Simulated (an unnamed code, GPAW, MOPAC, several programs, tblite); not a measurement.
Many methods on one cell: GeClBr (Janus 1T monolayer)

GeClBr as a Janus 1T monolayer, relaxed with r2SCAN in the unnamed code, was computed with several methods. In-plane lattice: a = 3.962 Å, b = 3.962 Å, γ = 120.0°; thickness between the outer nuclei 3.07 Å. Ge has 3 Cl at 2.70 Å and 3 Br at 2.82 Å; Cl has 3 Ge at 2.70 Å; Br has 3 Ge at 2.82 Å. No spin polarisation. The prototype was imposed, so other structures may be more stable.

```cif
data_structure
_symmetry_space_group_name_H-M 'P 1'
_symmetry_Int_Tables_number 1
_cell_length_a 3.9622
_cell_length_b 3.9622
_cell_length_c 29.2713
_cell_angle_alpha 90.000
_cell_angle_beta 90.000
_cell_angle_gamma 120.000
_cell_volume 397.96
loop_
_atom_site_label
_atom_site_type_symbol
_atom_site_fract_x
_atom_site_fract_y
_atom_site_fract_z
_atom_site_occupancy
Ge1 Ge 0.00000 0.00000 0.30989 1
Cl1 Cl 0.33333 0.66667 0.35869 1
Br1 Br 0.66667 0.33333 0.25383 1
```
Periodic in the plane only; c spans the vacuum.

Gaps and times are for a single point on this cell. Times are rough, from shared hosts (Arm Neoverse V1), and each method has its own mesh and cell size. PM6 (MOPAC), PM7 (MOPAC), GFN1-xTB (tblite), GFN2-xTB (tblite) treat a cluster of cells at its zone centre, which samples few k points: where these miss a band edge, the gap comes out too large for that reason alone. Gaps from k meshes are read at a limited set of points (mesh, symmetry points, PBE's band edges), so each method's own least gap may be somewhat smaller. xTB and the PM methods were fitted mostly to molecules, and can miss a solid's gap by electronvolts. Minimal bases can be far off for gaps. GLLB-SC's gap includes the derivative discontinuity. d marks a direct gap, i an indirect one (no mark: not told apart).

| method | kind | gap (eV) | atoms computed | processor time |
| --- | --- | --- | --- | --- |
| GFN1-xTB (tblite) | tight binding | 2.14 | 27 | – |
| GFN2-xTB (tblite) | tight binding | 4.51 | 27 | – |
| PM7 (MOPAC) | semi-empirical | 8.11 | 27 | – |
| PM6 (MOPAC) | semi-empirical | 7.06 | 27 | – |
| PBE/single zeta (GPAW) | small basis | 2.33 i | 3 | – |
| light PBE (260 eV and a coarse mesh) | light plane-wave | 2.55 i | 3 | 4.6 s |
| PBE | semilocal | 2.54 i | 3 | 18 s |
| GLLB-SC (GPAW) | model potential | 4.24 | 3 | – |
| r2SCAN | semilocal | 2.86 i | 3 | 52 s |

Against r2SCAN (2.86 eV) and with closed or daggered gaps left aside, the nearest gap at the points sampled is that of light PBE (260 eV and a coarse mesh) (-0.31 eV) and the farthest that of PM7 (MOPAC) (+5.25 eV). r2SCAN is only a yardstick of convenience: semilocal gaps usually lie below measured ones, which GLLB-SC and hybrids aim to mend.

Spin-orbit coupling is left out.
